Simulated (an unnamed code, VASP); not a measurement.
One calculation of CaS, two programs

```
Ca S
1.0
     0.00000    2.84843    2.84843
     2.84843    0.00000    2.84843
     2.84843    2.84843    0.00000
Ca S
1 1
Direct
  0.00000 0.00000 0.00000
  0.50000 0.50000 0.50000
```

The cell was built by a generator and needn't be a form met in nature.

Alike in both runs: functional r2SCAN; k mesh 8 × 8 × 8; occupations fermi-dirac, width 0.05 eV; no spin polarisation.

The unnamed code relaxed the structure, and its values are those at the end. VASP's run is a single point on that final structure, the one shown.

```csv
,VASP,unnamed code
version,VASP 6.6.1,unnamed code
potentials or method,"VASP PAW PBE potentials, release 64 (Ca_sv, S)",PAW plane waves
plane-wave cutoff (eV),520,500
valence electrons in the cell,16,16
```

VASP gave:

```
gap on the k mesh at the Fermi level (eV) : 2.81
pressure (GPa)                            : 0.3
```

Problem. What did the unnamed code give for the same quantities?

Solution. gap on the k mesh at the Fermi level (eV): 2.80; pressure (GPa): 0.0.

Caveats: the PAW data sets were made with another functional, which shifts forces and pressure a little (VASP). r2SCAN opens gaps a little over a GGA but as a rule still falls short of measured ones. A k mesh can miss the band edges.

Time and hardware:

- unnamed code: 8.8 s of wall time on 2 threads of an Arm Neoverse V2, started by `dft run input.yaml --threads 2 --pin off --max-ram 3584MiB --backend cpu --events-out ev --progress --plain --runs-dir out`.

Each time is that of a single run on a host shared with other jobs, which can slow it. The unnamed code's time covers its whole relaxation, of 4 steps. The unnamed code was a development build. These times show the scale of the cost.
